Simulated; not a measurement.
LaTl3: In on a La site

All numbers are calculated (PBEsol, no spin polarisation, no spin-orbit coupling; PAW set soft_2, 420 eV, k-mesh 2×2×2 shifted by half a step), not measured.

The relaxed host crystal (no gap at this level of theory):

```
CELL_PARAMETERS angstrom
4.79667 0.00000 0.00000
0.00000 4.79667 0.00000
0.00000 0.00000 4.79667
ATOMIC_POSITIONS crystal
La 0.00000 0.00000 0.00000
Tl 0.00000 0.50000 0.50000
Tl 0.50000 0.50000 0.00000
Tl 0.50000 0.00000 0.50000
```

Supercell of 32 atoms, rows of the matrix [[0,0,-2],[0,-2,0],[-2,0,0]] times the cell vectors; In on a La site at (0.000, 0.000, 0.000) in fractions of the cell above. Atoms are relaxed at the host's cell, from a start shaken by 0.05 Å near the defect. The cell loses 1 of its 8 La, so this is a heavily doped crystal.

Distances from the In atom (Å), by shell of the perfect crystal:

| shell | perfect crystal | relaxed, charge 0 |
| --- | --- | --- |
| 12 Tl | 3.39 | 3.33 |

| charge | gap of the cell on the mesh (eV) |
| --- | --- |
| 0 | 0.00 |

Formation energy of the neutral defect: 1.83 eV, taking atoms from and to the elements' standard states (no corrections for gases), so it belongs to those chemical potentials alone.

Relaxed cell at charge 0:

```
LaTl3 In_La charge 0
1.0
     0.0000    0.0000   -9.5933
     0.0000   -9.5933    0.0000
    -9.5933    0.0000    0.0000
In La Tl
1 7 24
Direct
  0.5008 0.9997 0.0010
  0.0003 0.9998 0.0004
  0.5004 0.4998 0.0003
  0.9996 0.4993 0.0004
  0.4998 0.9998 0.5005
  0.9996 0.9996 0.5002
  0.5000 0.4993 0.5002
  0.9999 0.4995 0.5003
  0.2542 0.2454 0.9998
  0.7463 0.2457 0.0008
  0.2542 0.7539 0.0011
  0.7465 0.7541 0.0002
  0.2506 0.2486 0.5011
  0.7493 0.2488 0.5009
  0.2508 0.7503 0.5001
  0.7490 0.7506 0.5005
  0.5007 0.2455 0.2461
  0.0003 0.2490 0.2500
  0.4999 0.7541 0.2462
  0.0004 0.7502 0.2499
  0.5003 0.2451 0.7550
  0.0001 0.2488 0.7508
  0.5003 0.7543 0.7549
  0.0003 0.7504 0.7511
  0.2511 0.4998 0.2492
  0.7493 0.5006 0.2500
  0.2542 0.0003 0.2461
  0.7464 0.9990 0.2462
  0.2511 0.4999 0.7515
  0.7491 0.4991 0.7510
  0.2545 0.9995 0.7550
  0.7458 0.0004 0.7552
```

Caveats: small supercell, so energies and levels can be off by tenths of an eV; one random start near the defect, so other minima are possible.

Wall-clock times, where recorded: PBEsol cell relaxation (4 atoms), 2.3 s; PBEsol single point (32 atoms), 2.6 s; PBEsol relaxation (32 atoms), 69 s. They ran on 8 threads of Arm Neoverse V2. Launch command: `dft run input.yaml --threads 8 --pin off --max-ram 14336MiB --backend cpu --events-out ev --progress --plain --runs-dir out`. The times give a sense of scale, and aren't a controlled comparison. The machines were shared, and the program was a development build.
